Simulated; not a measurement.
An input:

```yaml
crystal:
  lattice:
    - [0.0, 1.9646920935, 1.9646920935]
    - [1.9646920935, 0.0, 1.9646920935]
    - [1.9646920935, 1.9646920935, 0.0]
  atoms:
    - { symbol: Al, position: [0.0, 0.0, 0.0] }
hamiltonian:
  xc: lda
  pseudopotentials:
    kind: paw
    paw:
      Al: "pseudopotentials/Al.paw"
basis:
  ecutwfc: 420
  fft_grid_basis: typed
kpoints:
  mp_grid: { grid: [22, 22, 22], shift: [0, 0, 0] }
magnetization:
  spin_polarized: false
scf:
  occupations: { method: fermi_dirac, width: 0.1 }
output:
  stress: true
```

and its output:

```
Warning: the record states the generating functional pbe (its physics header spells it `PBE`), which answers neither for hamiltonian.xc's functional nor for the lda family's — results may be inconsistent (PPs are generated against a specific XC)
Engine: dft, aarch64-unknown-linux-gnu
Pseudopotentials: kind: paw
Pseudopotential: Al, paw, valence charge 3, recommended cutoff 420 eV (normal) 
Functional definition: SPW92
  exchange = slater_x
  correlation = pw_c
Crystal: 1 atoms, lattice volume = 15.167 Å³
Basis set: ecut = 420 eV, 307 PW (Γ)
Bands: 6, of which v1, the nominal top of the filled ones, is band 2 counted from 1 (1 counted from 0)
Symmetry: 48 space group operations
Space group: Fm-3m (ITA 225), of the structure as read, at distance tolerance 2.5e-5 Å
k-points: 328 of 10648
Non-local potential: Al, projectors of the file, l = 0: 2, l = 1: 2, l = 2: 1
PAW form: soft (Blöchl's): semilocal exchange-correlation on the pseudo side does not see the compensation charge
PAW frozen core: Al, regenerated for the run's functional, and the local potential with it (the file was generated under x = pbe(κ = 0.804, μ = 0.2195149727645171), c = pbe(β = 0.06672455060314922))
PAW one-centre angular grid: Al, 110 points (default); XC on 64 Gauss nodes
Initial density: superposition of atomic densities (neutral atoms: chi_scale 0, normalization atom), corrected by the library's trained network
Initial wavefunctions: pseudopotential atomic-orbital guess
Functional: x = slater, c = lda
SCF iter   1: F=—  HF=-512.878832 eV  |F-HF|=—  |Δ(HF+E_count)|=         —  Δρ=3.62e-3  dr2=1.87e-3  ethr=1.77e-3  ⟨swp⟩=4.9  Hψ=17263  notcnv=0
SCF iter   2: F=—  HF=-512.878131 eV  |F-HF|=—  |Δ(HF+E_count)|=   7.00e-4  Δρ=1.64e-3  dr2=3.72e-4  ethr=6.22e-5  ⟨swp⟩=1.0  Hψ=4594  notcnv=0
SCF iter   3: F=—  HF=-512.877967 eV  |F-HF|=—  |Δ(HF+E_count)|=   1.65e-4  Δρ=4.25e-5  dr2=1.24e-7  ethr=1.24e-5  ⟨swp⟩=2.0  Hψ=2360  notcnv=0
SCF iter   4: F=—  HF=-512.877967 eV  |F-HF|=—  |Δ(HF+E_count)|=   1.48e-7  Δρ=5.26e-6  dr2=2.09e-9  ethr=4.14e-9  ⟨swp⟩=1.1  Hψ=1916  notcnv=0
iter 5 did not close the SCF: its close was put off for the readings that it lacked (scf_convergence_deferred on its scf_iter line)
SCF iter   5: F=-512.877967 eV  HF=-512.877967 eV  |F-HF|=1.14e-13  |Δ(HF+E_count)|=  8.48e-10  Δρ=9.41e-8  dr2=8.04e-13  ethr=6.98e-11  ⟨swp⟩=1.5  Hψ=2079  notcnv=0
SCF iter   6: F=-512.877967 eV  HF=-512.877967 eV  |F-HF|=1.14e-13  |Δ(HF+E_count)|=    0.00e0  Δρ=5.69e-9  dr2=3.81e-15  ethr=1.00e-12  ⟨swp⟩=1.0  Hψ=4747  notcnv=0
SCF 1 converged in 6 iterations: F = -512.877967 eV  dr2 = 3.81e-15
SCF converged after 6 iterations
Free energy (F): -512.877967 eV
Harris-Foulkes:  -512.877967 eV  (|F-HF|=1.14e-13)
Internal energy: -512.866020 eV  (E = F + TS)
E sigma→0 (E₀):  -512.871994 eV
Entropy (-TS):   -0.011947 eV (-11.947 meV/atom)
Fermi energy:    8.621355 eV
--- Per-component energies (eV) ---
  E_band       = 11.983643
  E_kinetic    = 24.166880
  E_local      = 10.580292  (includes V_loc(G=0)·N_el)
  E_nonlocal   = 11.131806
  E_hartree    = 0.117430
  E_xc         = -39.906834
  E_vxc        = -30.015169  (∫ρ·V_xc dr)
  E_paw        = -443.403596  (= ΣΔE_a)
  E_vpaw       = -4.115024  (= ΣTr[D̂ρ^β])
  E_aug_tail   = -0.000004  (compensation charges beyond the density's cutoff)
  E_ewald      = -75.607712
  E_core_change = 0.055717  (= ΣΔE_core)
  E_smearing   = -0.011947  (= −TS)
  E_closure    = 0.000000  (closes the sum)
  Σ components = -512.877967   (vs F -512.877967, Δ=0.00e0)
--- Stress (GPa, compression-positive) ---
        3.821484       0.000000       0.000000
        0.000000       3.821484      -0.000000
        0.000000      -0.000000       3.821484
  P = ⅓ Tr σ = 3.8215 GPa (38.215 kbar)
```

Time and hardware: a run of the calculation behind this needed 1 s (wall time) on 4 threads (processor not recorded). The program was a development build.
